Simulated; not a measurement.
Level of theory: DFT PBE, scalar-relativistic, plane waves, PAW. All cells share a 420 eV cutoff and Γ-centred k meshes spaced about 0.3 Å⁻¹ or finer (0.25 for metals, 2π included). No spin polarisation.

These are static total energies at zero pressure.

Two forms of Ta₄In₃ were relaxed alike.

A.

```
CELL_PARAMETERS angstrom
0.00000 2.44631 17.78258
1.70043 0.00000 17.78258
1.70043 2.44631 0.00000
ATOMIC_POSITIONS crystal
Ta 0.15589 0.15589 0.84411
Ta 0.84411 0.84411 0.15589
Ta 0.28208 0.28208 0.71792
Ta 0.71792 0.71792 0.28208
In 0.00000 0.00000 0.00000
In 0.58527 0.58527 0.41473
In 0.41473 0.41473 0.58527
```

B.

```
CELL_PARAMETERS angstrom
5.47022 0.00000 0.00000
-2.73511 4.73735 0.00000
0.00000 0.00000 5.27294
ATOMIC_POSITIONS crystal
Ta 0.00000 0.00000 0.73539
Ta 0.00000 0.00000 0.26461
Ta 0.33333 0.66667 0.50000
Ta 0.66667 0.33333 0.50000
In 0.50000 0.00000 0.00000
In 0.50000 0.50000 0.00000
In 0.00000 0.50000 0.00000
```

Question: Which form is favoured at zero pressure, and by what margin per atom?

Answer: A is lower, by 267 meV/atom. A has space group Fmmm (No. 69), 21.1 Å³/atom and no gap on its mesh; B has space group P6/mmm (No. 191), 19.5 Å³/atom and no gap. Counting all near atoms (those within 1.25 times the shortest distance at each site; a plus sign parts nearer from farther groups; a slash parts the counts of unlike sites), A has Ta 12/8+6, In 4+6/6+6 and B has Ta 1+1+6/15, In 4+8. The lower one is the more open, so pressure narrows the difference. Even the lower one lies +0.14 eV/atom against the reference forms of the elements (uncorrected), so neither is stable at this level. In A, around Ta on its first site lie 2 Ta at 2.79 Å, 4 Ta at 2.98 Å, 2 In at 3.03 Å, 4 Ta at 3.29–3.40 Å and 2 In at 3.51 Å; around Ta on its second site lie 8 Ta at 2.79–2.98 Å and 6 Ta at 3.29–3.40 Å; around In on a site of symmetry mmm lie 4 In at 2.98 Å, 6 In at 3.40–3.48 Å and 4 In at 3.90 Å; 1 more site not described. In B, Ta on a site of symmetry 6mm has 1 Ta at 2.48 Å, 1 Ta at 2.79 Å, 6 In at 3.07 Å and 6 Ta at 3.39 Å; Ta on a site of symmetry -6m2 is surrounded by 6 In at 3.07 Å, 3 Ta at 3.16 Å and 6 Ta at 3.39 Å; around In lie 4 In at 2.74 Å and 8 Ta at 3.07 Å. Both come from trial cells of a structure search.

These runs have no spin–orbit coupling, which can matter for Ta. Cells relaxed within their symmetry can be saddle points.

Of two of the runs behind this (PBE cell relaxation; inputs of 7 atoms), the shorter took 54 s of wall time and the longer 19 min, on one thread of Intel Xeon Platinum 8375C (Ice Lake). Launch command: `dft run input.yaml --threads 1 --pin off --max-ram 2560MiB --backend cpu --events-out ev --progress --plain --runs-dir out`. The hosts were shared with other jobs. The program was a development build.
